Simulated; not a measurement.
**Structures of Sb$_{3}$Pd: which is lowest?**

Plane-wave DFT with scalar-relativistic PAW potentials, cutoff 420 eV, Γ-centred meshes chosen by cell and gap, Gaussian smearing with energies taken to zero width. Every cell was relaxed (cell and atoms) in a run of its own, within the symmetry of its start. Functional: PBE.

Relaxed structures (starts from databases or built by putting these elements on another compound's sites):
A. P6_3/mmc, 8 atoms in the computed cell, a = 8.213 Å, c = 3.586 Å; sites (symmetry × multiplicity) Sb mm2 × 6, Pd -6m2 × 2; start: built
B. Pm-3m, 4 atoms in the computed cell, a = 4.581 Å; sites (symmetry × multiplicity) Sb 4/mm.m × 3, Pd m-3m × 1; start: built
C. Fm-3m, 4 atoms in the computed cell, a = 7.241 Å; sites (symmetry × multiplicity) Sb -43m × 8 + m-3m × 4, Pd m-3m × 4; start: built

Problem. Rank them by energy. Could pressure change the order?

Solution.
```tsv
structure	group	E − E(lowest) (meV/atom)	V (Å³/atom)	gap on mesh (eV)
A	P6_3/mmc	0.0	26.19	0.00
C	Fm-3m	203	23.73	0.00
B	Pm-3m	203	24.03	0.00
```

A is lowest, 203 meV/atom under C. C is denser by 2.46 Å³/atom, so pressure favours it: ΔE/ΔV, with ΔE in eV and 1 eV/Å³ = 160.2 GPa, gives about 13 GPa for equal enthalpy if both cells were rigid, a rough figure since the two compress differently. Other structures may lie lower than all of these, and vibrations aren't counted.

Spin-orbit coupling is left out, which matters for the bands of heavy elements.

Timing: 3 timed runs behind this (PBE cell relaxation; inputs of 4 to 8 atoms) took 42 s to 5.3 min of wall time each, on one thread of Intel Xeon Platinum 8259CL (Skylake/Cascade Lake). Launch command: `dft run input.yaml --threads 1 --pin off --max-ram 2560MiB --backend cpu --events-out ev --progress --plain --runs-dir out`. The hosts were shared, and the program was a development build.
